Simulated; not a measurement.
Levels of theory for KH (zincblende)

All numbers come from a plane-wave code. (Calculated; spin-unpolarised; the phase may be known or hypothetical.)

Structure: KH (zincblende), at its r2SCAN minimum. Space group F-43m (No. 216), cubic; a = 6.208 Å in the conventional setting, 29.91 Å³ an atom. K is surrounded by 4 H at 2.69 Å; H is surrounded by 4 K at 2.69 Å.

Gaps on the r2SCAN cell, each the least over its mesh and the special points:
```csv
level,k mesh,gap (eV),kind,edges,least direct gap (eV),rough cost
LDA,8×8×8,3.29,indirect,X → L,3.48,1.5 core-seconds
PBE,8×8×8,3.65,indirect,X → L,3.80,2.2 core-seconds
r2SCAN,8×8×8,3.95,indirect,X → L,4.18,5 core-seconds
HSE06,6×6×6,4.60,indirect,X → L,4.82,50 core-seconds
DDH-PBE0,6×6×6,6.53,indirect,X → L,6.80,60 core-seconds
PBE0,6×6×6,5.33,indirect,X → L,5.56,50 core-seconds
Hartree-Fock,6×6×6,10.54,indirect,X → L,10.96,60 core-seconds
"G0W0@PBE (178 empty bands, 120 eV, 4×4×4)",4×4×4,5.81,–,X → L (mesh),–,30 core-seconds
```
PBE: smearing of 0.02 eV; the others have fixed occupations.
Wave cutoffs: 420 eV, 500 eV (r2SCAN). Run but not listed, since they were read on a mesh alone, on too coarse a mesh, or into states of the vacuum: LC-ωPBE.
The G0W0 gap is PBE's gap over the path plus the quasiparticle shift read on the mesh. The G0W0 figures hold for the stated bands, cutoff and mesh and aren't extrapolated.
Costs come from shared machines and give only the order; PBE's includes the band path. The runs had 2 threads of Arm Neoverse V2, with other jobs on the host.

The HSE06 gap is indirect, 4.60 eV (X to L), below the direct gap of 4.82 eV at X.

Taking G0W0@PBE (178 empty bands, 120 eV, 4×4×4), 5.81 eV, as the yardstick (a computed one, not at the basis limit), PBE0 comes nearest, -0.48 eV off. The others: DDH-PBE0 +0.72, HSE06 -1.21, r2SCAN -1.87, PBE -2.17, LDA -2.53, Hartree-Fock +4.72 eV. The yardstick's own error is a tenth of an eV or more. r2SCAN covers 32 % of the step from PBE to HSE06. Among these functionals the gap stays indirect.

r2SCAN (ground state on 6×6×6): The electronic dielectric tensor ε∞ is 2.25 in all directions. Born charges, averaged over directions: K +0.94, H -0.94 e. PBE (ground state on 6×6×6): The electronic dielectric tensor ε∞ is 2.36 in all directions. Born charges, averaged over directions: K +0.94, H -0.94 e.

On the PBEsol cell (a = 6.127 Å), with PBEsol: The optical mode at Γ lies at 526 cm⁻¹ without the longitudinal term. With the long-range field the highest mode reaches 765 cm⁻¹. The clamped-ion dielectric constant comes out as 2.45 in all directions. With the ions relaxed, ε⁰ is 5.2 in all directions. Born charges, averaged over directions: K +0.93, H -0.93 e.

The meshes of the hybrids are coarse, so their gaps aren't converged to the digits shown.
